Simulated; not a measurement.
## C started on a F site in rocksalt LiF, 64 atoms, charge −2

All numbers come from an electronic-structure code (PAW, plane waves, no spin–orbit coupling) at the single k point (¼, ¼, ¼) without its symmetry partners. The atoms were relaxed with PBEsol in a fixed cell; other functionals are single points on those atoms unless said otherwise. The valence top and gap of the host come from its small cell on a dense mesh, with the band extrema sought between the mesh points, lined up by the mean potential, PBEsol gap 9.05 eV, HSE06 gap 11.54 eV. The charge correction uses an assumed dielectric constant of 9.0.

Cell: a = 8.015 Å, b = 8.015 Å, c = 8.015 Å, α = 90.00°, β = 90.00°, γ = 90.00°.

Nearest atoms after relaxation, from the placed atom (for vacancies from the middle of the vacant sites): Li at 1.94 Å, Li at 1.94 Å, Li at 1.94 Å, Li at 1.94 Å, Li at 1.97 Å, Li at 1.97 Å, F at 2.94 Å, F at 2.94 Å.

Chemical potentials μ are those of reference phases of the elements at zero temperature by the same functional (the usual solids, diamond for C, grey Sn, and the molecules H2, N2, O2, F2, Cl2, Br2 and S8).

```csv
functional,E(defect) − E(host) − Σ nμ + q·E_VBM (eV),monopole (eV),alignment (eV),formation energy at E_F = VBM (eV),moment (μB),"wall time, shared host"
PBEsol,23.71,1.13,0.42,25.26,1.0,58 s on 7 threads of Neoverse-V2 (relaxation)
HSE06,27.10,1.13,0.43,28.66,1.0,4 min on 7 threads of Neoverse-V2
```

(1) How does the monopole term follow by hand for this cubic cell?

HSE06 one-electron levels near the gap (the ten most localised at most), from the host's valence top, not corrected for the charge's images:

```tsv
level (eV)	spin	filling	atoms sharing it	element of the atom with most weight
6.64	up	1.00	2.7	C
7.63	up	1.00	3.1	C
7.66	up	1.00	3.0	C
7.93	down	1.00	3.2	C
8.01	down	1.00	3.1	C
10.22	down	0.00	3.9	C
```

All elements are taken at their own reference at once; growth conditions shift these energies, within the limits that competing phases set.

One k point and a cell of this size can leave errors of several tenths of an eV in such numbers.

## Answers

(1) q²·α·e²/(4πε₀)/(2εL) with the Madelung constant α = 2.837 and e²/4πε₀ = 14.40 eV·Å: 4 × 2.837 × 14.40 / (2 × 9.0 × 8.015) = 1.13 eV.
